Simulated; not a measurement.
# LaY3O6: rattling a relaxed structure

It was reached by relaxing an invented guess, and it needn't be the stable form of this composition.

Level of theory: DFT PBE, scalar-relativistic, plane waves, PAW. Cutoff 420 eV; k points 6×6×4 on the computed 10-atom cell (Γ-centred); Gaussian smearing, width 0.02 eV; no spin polarisation.

The cell below (10 atoms, space group P1 (No. 1)) is relaxed within its symmetry.

```xyz
10
Lattice="4.2271 -0.0034 0.0124 0.1481 4.3849 0.0136 1.5622 1.1447 8.9244" Properties=species:S:1:pos:R:3 pbc="T T T"
La    4.1273    0.8686    2.6726
Y     4.0106    2.1965    7.1407
Y     2.1795    3.2290    0.8054
Y     2.1447    4.5752    5.4662
O     4.3152    3.0807    1.5962
O     1.9063    2.4191    6.3070
O     2.3959    1.0278    0.4810
O     4.1121    0.8865    5.0249
O     2.1649    4.3721    3.2690
O     3.6631    4.4011    7.5326
```

For the test it was strained at random (σ = 1.5 % a component), the atoms were moved at random (σ = 0.05 Å), and all was relaxed again on a coarse 4×4×2 mesh (in the run’s order of axes) with 0.10 eV smearing, with no symmetry imposed.

Question: What happens?

Answer: It returns, within 1 meV/atom of the unmoved cell on that mesh and with the same symmetry when read at 0.1 Å. No instability shows in this cell; modes of other wave vectors, which need another repeat, aren't tested.

Wall times with 10 atoms in the input, where recorded: PBE single point, 5.8 s; PBE cell relaxation (2 runs), 54 s to 4.2 min each. They ran on 4 threads of Intel Xeon at 2.7 GHz. Launch command: `dft run input.yaml --threads 4 --pin off --max-ram 8192MiB --backend cpu --events-out ev --progress --plain --runs-dir out`. This isn't a like-for-like benchmark. The hosts were shared, and the program was a development build.
